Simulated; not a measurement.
# LaGe$_{2}$, a known structure type with other elements, at an estimated volume

```xyz
6
Lattice="0.0000 4.3006 0.0000 4.3006 0.0000 0.0000 2.1503 2.1503 -7.2435" Properties=species:S:1:pos:R:3 pbc="T T T"
Ge    2.1503    2.1503   -1.2314
Ge    4.3006    2.1503   -4.8532
Ge    4.3006    2.1503   -2.3904
Ge    4.3006    4.3006   -6.0121
La    0.0000    0.0000    0.0000
La    2.1503    4.3006   -3.6218
```

Method: PBE, no spin polarisation; PAW, plane waves to 420 eV, 6×6×6 Γ-centred mesh, methfessel-paxton occupations (width 0.0483 eV), atoms fixed.

Formation energy: -0.64 eV an atom against the elements' usual phases (free molecules for gases, crystals otherwise, with no correction for O₂ or N₂), so it is bound against them; other compounds may still compete. Relaxing would lower it.
Forces: The largest is on Ge1 (and as large on other atoms): 0.35 eV/Å, components (0.00, 0.00, 0.35). It makes 118° with the line to a nearest neighbour, Ge3 at 2.44 Å.
Charges: Bader charges in e: La +1.31, Ge -0.65. In the mean La gives up most and Ge takes most.
Electronic structure: It is a metal, with about 3 states/eV a cell as the mean within 0.25 eV of the Fermi level, mostly Ge p (34 %), La d (33 %) and Ge s (15 %).

Origin: a known structure type with other elements, at an estimated volume, so it need not be a known compound. Caveats: f levels without a U or exact exchange are poorly placed.

Cost: the run behind this (6 atoms in its input) took 99 s of wall time on one thread (processor not recorded). The program was a development build.
